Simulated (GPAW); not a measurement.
**PtS in GPAW: convergence with convergence criteria**

Input of the first run (convergence criteria density=0.001 energy=0.01 eigenstates=0.0001); the others differ in this setting and in those tied to it:

File run.py:

```python
from ase import Atoms
from ase.dft.bandgap import bandgap
from ase.io import write
from ase.units import GPa
from gpaw import GPAW, PW

atoms = Atoms(['Pt', 'S'],
              cell=[[0.0, 2.89540833, 2.89540833],
                    [2.89540833, 0.0, 2.89540833],
                    [2.89540833, 2.89540833, 0.0]],
              scaled_positions=[[0.0, 0.0, 0.0],
                                [0.25, 0.25, 0.25]],
              pbc=True)

calc = GPAW(mode=PW(600),
            xc='PBE',
            kpts={'size': (8, 8, 8), 'gamma': True},
            occupations={'name': 'fermi-dirac', 'width': 0.05},
            nbands=22,
            convergence={'density': 0.001, 'energy': 0.01, 'eigenstates': 0.0001},
            maxiter=100,
            txt='gpaw.txt')
atoms.calc = calc
energy = atoms.get_potential_energy()
forces = atoms.get_forces()
stress = atoms.get_stress()
calc.write('gs.gpw')
write('result.traj', atoms)
print(f'Energy: {energy:.6f} eV')
print('Forces (eV/A):')
print(forces.round(4))
print('Stress (GPa):', (stress / GPa).round(3))
print('Fermi level:', round(calc.get_fermi_level(), 4), 'eV')
print(f'Gap: {bandgap(calc)[0]:.4f} eV, direct: {bandgap(calc, direct=True)[0]:.4f} eV')
```

Potentials or basis: GPAW PAW data sets (gpaw-data 1.2.1), pw.

Launch:

```bash
$ OMP_NUM_THREADS=1 python run.py
```

The cell comes from a database or a generator and needn't be the stable form of this composition.

Hardware: 1 thread of Arm Neoverse V2, with other jobs on the host.

| convergence criteria | energy less the tightest run, at zero smearing (meV/atom) | pressure (GPa) | SCF cycles | CPU time (s) | peak memory (GiB) |
| --- | --- | --- | --- | --- | --- |
| density=0.001 energy=0.01 eigenstates=0.0001 | 0.00 | -13.37 | 7 | 14 | 0.16 |
| default | 0.00 | -13.32 | 9 | 18 | 0.16 |
| density=1e-05 energy=1e-05 | 0.00 | -13.32 | 9 | 18 | 0.16 |
| density=1e-05 forces=0.0001 | 0.00 | -13.31 | 10 | 19 | 0.16 |
| density=1e-06 energy=1e-06 eigenstates=1e-10 | 0.00 | -13.31 | 11 | 21 | 0.16 |

Against the tightest run, the energy stays within 1 meV/atom from density=0.001 energy=0.01 eigenstates=0.0001 on; the pressure stays within 0.1 GPa from density=0.001 energy=0.01 eigenstates=0.0001 on. The tightest run that finished is the yardstick and may itself not be fully converged.

The run has no spin-orbit coupling, so splittings on Pt are missing.
